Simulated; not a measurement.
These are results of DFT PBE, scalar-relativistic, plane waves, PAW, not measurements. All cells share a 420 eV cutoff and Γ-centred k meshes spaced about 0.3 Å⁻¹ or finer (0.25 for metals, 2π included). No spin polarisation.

Temperature and zero-point effects are left out.

Two forms of Na4IN were relaxed alike.

A.

```
Na I N
1.0
     2.26179    1.30584    8.46517
    -2.26179    1.30584    8.46517
     0.00000   -2.61169    8.46517
Na I N
4 1 1
Direct
  0.59194 0.59194 0.59194
  0.15324 0.15324 0.15324
  0.84676 0.84676 0.84676
  0.40806 0.40806 0.40806
  0.00000 0.00000 0.00000
  0.50000 0.50000 0.50000
```

B.

```
Na I N
1.0
    -2.39426    2.39426    8.62034
     2.39426   -2.39426    8.62034
     2.39426    2.39426   -8.62034
Na I N
4 1 1
Direct
  0.61479 0.11479 0.50000
  0.24495 0.24495 0.00000
  0.88521 0.38521 0.50000
  0.75505 0.75505 0.00000
  0.00000 0.00000 0.00000
  0.75000 0.25000 0.50000
```

Problem. Which form is favoured at zero pressure, and by what margin per atom?

Solution. A is lower, by 6 meV/atom. A has space group R-3m (No. 166), 25.0 Å³/atom and no gap on its mesh; B has space group I-4m2 (No. 119), 32.9 Å³/atom and no gap. Counting I or N atoms around Na (for each partner element, those within 1.25 times its shortest distance or 1.15 times the sum of covalent radii, where it is the nearest in units of that sum or under 1.3; a plus sign parts groups by distance over the sum of covalent radii; a slash parts the counts of unlike sites), A has Na 3+1/4 and B has Na 2/3. The denser one is the lower, and pressure would at first widen the difference. In A, Na on its first site has 1 N at 2.33 Å, 3 I at 3.23 Å and 3 Na at 3.29 Å; I has 6 Na at 3.23 Å; N has 2 Na at 2.33 Å and 6 Na at 2.63 Å; 1 more site not described. In B, Na on its first site is surrounded by 1 N at 2.33 Å, 2 I at 3.11 Å and 4 Na at 3.28–3.40 Å; I has 4 Na at 3.11 Å; N is surrounded by 6 Na at 2.33–2.40 Å; 1 more site not described. Both come from trial cells of a structure search.

Spin–orbit coupling, which can matter for I, is left out. The zero gap of R-3m, I-4m2 may come from the functional, which often closes small gaps, or the cell may be a true semimetal. Trial moments fell under 0.15 μB along the way in R-3m and I-4m2; another start might hold them. With atoms moved at random, A and B came back.

Wall time of the runs with 6 atoms in the input, where recorded: PBE single point (4 runs), 19 to 33 s each; PBE cell relaxation (2 runs), 87 s to 2.5 min each. They ran on one thread of AMD EPYC 9R45 (Zen 5). Launch command: `dft run input.yaml --threads 1 --pin off --max-ram 2560MiB --backend cpu --events-out ev --progress --plain --runs-dir out`. Each time covers all that its run computed. The hosts were shared, and the program was a development build.
